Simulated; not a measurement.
Theory: DFT PBE, scalar-relativistic, plane waves, PAW. All cells share a 420 eV cutoff and Γ-centred k meshes spaced at most about 0.3 Å⁻¹ (about 0.25 or finer for metals, 2π included). Spin is collinear in cells that carry moments; the others ran without spin or lost their moments.

All energies are static (0 K, no zero-point motion).

Two forms of La2NbF3 were relaxed alike.

1. (parallel moments up to 1.0 μB)

```yaml
crystal:
  lattice:
    - [5.01162, 0.00000, 0.00000]
    - [0.00000, 5.01162, 0.00000]
    - [0.00000, 0.00000, 4.62833]
  atoms:
    - { symbol: La, position: [0.00000, 0.50000, 0.00000] }
    - { symbol: La, position: [0.50000, 0.00000, 0.00000] }
    - { symbol: Nb, position: [0.50000, 0.50000, 0.50000] }
    - { symbol: F, position: [0.50000, 0.50000, 0.00000] }
    - { symbol: F, position: [0.00000, 0.00000, 0.23925] }
    - { symbol: F, position: [0.00000, 0.00000, 0.76075] }
```

2. (no moments)

```yaml
crystal:
  lattice:
    - [5.01356, 0.00000, 0.00000]
    - [0.00000, 5.01356, 0.00000]
    - [0.00000, 0.00000, 4.56391]
  atoms:
    - { symbol: La, position: [0.50000, 0.00000, 0.50000] }
    - { symbol: La, position: [0.00000, 0.50000, 0.50000] }
    - { symbol: Nb, position: [0.50000, 0.50000, 0.00000] }
    - { symbol: F, position: [0.50000, 0.50000, 0.50000] }
    - { symbol: F, position: [0.00000, 0.00000, 0.25884] }
    - { symbol: F, position: [0.00000, 0.00000, 0.74116] }
```

Problem. Which magnetic state is lower, and by how much?

Solution. Cell 1 is lower, by 26 meV/atom. The two are one arrangement of atoms in two magnetic states, so this is the energy between those states, with the strain that each brings. Cell 1 has space group P4/mmm (No. 123), 19.4 Å³/atom and no gap on its mesh; cell 2 has space group P4/mmm (No. 123), 19.1 Å³/atom and no gap. In cell 1, La has 2 F at 2.51 Å, 4 F at 2.74 Å and 4 Nb at 3.41 Å; Nb has 2 F at 2.31 Å and 8 La at 3.41 Å; F on a site of symmetry 4/mmm is surrounded by 2 Nb at 2.31 Å and 4 La at 2.51 Å; 1 more site not described. In cell 2, around La lie 2 F at 2.51 Å, 4 F at 2.74 Å and 4 Nb at 3.39 Å; Nb has 2 F at 2.28 Å and 8 La at 3.39 Å; around F on a site of symmetry 4/mmm lie 2 Nb at 2.28 Å and 4 La at 2.51 Å; 1 more site not described. Both come from invented guesses. The lowest form computed isn't among them: it has space group P6/mmm (No. 191), 20.0 Å³/atom and lies 0.31 eV/atom below the best shown.

The k mesh leaves some 4 meV/atom of noise in the energy of each metallic cell. Another magnetic order may lie lower.
